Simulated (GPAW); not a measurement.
# SiC in GPAW: convergence with smearing width (eV)

Input of the first run (smearing width (eV) 0.5); the others differ in this setting and in those tied to it:

File run.py:

```python
from ase.dft.bandgap import bandgap
from ase.io import read, write
from ase.units import GPa
from gpaw import GPAW, PW, setup_paths

setup_paths.insert(0, '.')

atoms = read('SiC.xyz')

calc = GPAW(mode=PW(800),
            xc='PBEsol',
            kpts={'size': (10, 10, 10), 'gamma': True},
            occupations={'name': 'methfessel-paxton', 'order': 0, 'width': 0.5},
            nbands=11,
            convergence={'density': 1e-05, 'energy': 1e-05},
            maxiter=100,
            txt='gpaw.txt')
atoms.calc = calc
energy = atoms.get_potential_energy()
forces = atoms.get_forces()
stress = atoms.get_stress()
calc.write('gs.gpw')
write('result.traj', atoms)
print(f'Energy: {energy:.6f} eV')
print('Forces (eV/A):')
print(forces.round(4))
print('Stress (GPa):', (stress / GPa).round(3))
print('Fermi level:', round(calc.get_fermi_level(), 4), 'eV')
print(f'Gap: {bandgap(calc)[0]:.4f} eV, direct: {bandgap(calc, direct=True)[0]:.4f} eV')
```

File SiC.xyz:

```xyz
2
Lattice="0.0000000000 2.4175119100 2.4175119100 2.4175119100 0.0000000000 2.4175119100 2.4175119100 2.4175119100 0.0000000000" Properties=species:S:1:pos:R:3 pbc="T T T"
Si     0.0000000000      0.0000000000      0.0000000000
C      2.4175119100      2.4175119100      2.4175119100
```

Potentials or basis: PAW data sets generated in the run's folder for this functional, pw.

Launch:

```bash
$ gpaw-setup -f PBEsol C Si
$ OMP_NUM_THREADS=1 python run.py
```

The cell was built by a generator and needn't be a form met in nature.

Hardware: 1 thread of Arm Neoverse V1, on a shared host.

| smearing width (eV) | energy less the tightest run, at zero smearing (meV/atom) | pressure (GPa) | SCF cycles | CPU time (s) | peak memory (GiB) |
| --- | --- | --- | --- | --- | --- |
| 0.5 | 0.66 | -40.46 | 10 | 19 | 0.15 |
| 0.3 | 0.10 | -40.91 | 10 | 19 | 0.15 |
| 0.2 | -0.36 | -41.07 | 10 | 19 | 0.15 |
| 0.15 | -0.34 | -41.11 | 10 | 19 | 0.15 |
| 0.1 | -0.23 | -41.13 | 10 | 19 | 0.15 |
| 0.05 | -0.13 | -41.15 | 10 | 18 | 0.15 |
| 0.025 | -0.06 | -41.16 | 10 | 18 | 0.15 |
| 0.01 | 0.00 | -41.16 | 10 | 19 | 0.15 |

Against the tightest run, the energy stays within 1 meV/atom from 0.5 on; the pressure stays within 0.1 GPa from 0.2 on. Narrower smearing needs a denser k mesh, so at a fixed mesh the narrowest width isn't the most accurate. The tightest run that finished is the yardstick and may itself not be fully converged.

Caveat, for the tightest run too: the pressure on the cell as given is tens of GPa.
